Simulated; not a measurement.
# NaI: a single-point run

The task is a single-point run on NaI. The structure is shown as the input types it. The cell is built on a prototype (zincblende) and needn't be the phase found in nature.

Program: an electronic-structure code. Level of theory: density functional or hybrid calculation with the settings of its input, plane waves (as first typed). These are calculated values, not measurements.

4 further runs of the same task are left out: 4 that didn't finish.

## 1. The starting structure

The structure is cubic, space group F-43m (No. 216). The conventional cell has a = 7.086 Å, b = 7.086 Å, c = 7.086 Å, α = 90.00°, β = 90.00°, γ = 90.00°. Na (site symmetry -43m) has 4 I at 3.07 Å as nearest neighbours. I (site symmetry -43m) is surrounded by 4 Na at 3.07 Å.

As a file:

```cif
data_structure
_symmetry_space_group_name_H-M 'F-43m'
_symmetry_Int_Tables_number 216
_cell_length_a 7.0864
_cell_length_b 7.0864
_cell_length_c 7.0864
_cell_angle_alpha 90.000
_cell_angle_beta 90.000
_cell_angle_gamma 90.000
_cell_volume 355.86
loop_
_atom_site_label
_atom_site_type_symbol
_atom_site_symmetry_multiplicity
_atom_site_Wyckoff_symbol
_atom_site_fract_x
_atom_site_fract_y
_atom_site_fract_z
_atom_site_occupancy
Na1 Na 4 a 0.00000 0.00000 0.00000 1
I1 I 4 d 0.25000 0.25000 0.75000 1
```

## 2. The calculation

File input.yaml:

```yaml
crystal:
  lattice:
    - [0.0, 3.5431916648, 3.5431916648]
    - [3.5431916648, 0.0, 3.5431916648]
    - [3.5431916648, 3.5431916648, 0.0]
  atoms:
    - { symbol: Na, position: [0.0, 0.0, 0.0] }
    - { symbol: I, position: [0.25, 0.25, 0.25] }
kpoints:
  mp_grid: { grid: [4, 4, 4] }
hamiltonian:
  xc: pbesol
scf:
  occupations: { method: methfessel_paxton, width: 1.5 }
  n_extra_bands: 4
output:
  forces: true
  stress: true
  eigenvalues: true
```

Run with:

```bash
$ dft run input.yaml --threads 4 --pin off --max-ram 3686MiB --backend cpu --events-out ev --progress --plain --runs-dir out
```

**Question.** How will this run end, and is anything wrong with its input?

The program finished normally. That alone doesn't make the input a sound one.

The suspect setting: scf.occupations.method is methfessel_paxton; scf.occupations.width is 1.5. Occupations are smeared over electronvolts, wider than many features of the bands.

Run again and compare: delete scf.occupations.width (the default then holds) and set scf.occupations.method to fixed.

Cost: of two timed runs behind this (inputs of 2 atoms), the shorter took 1.7 s of wall time and the longer 1.8 s, on 4 threads (processor not recorded). Of these: PBEsol single point, 1.8 s. The program was a development build.
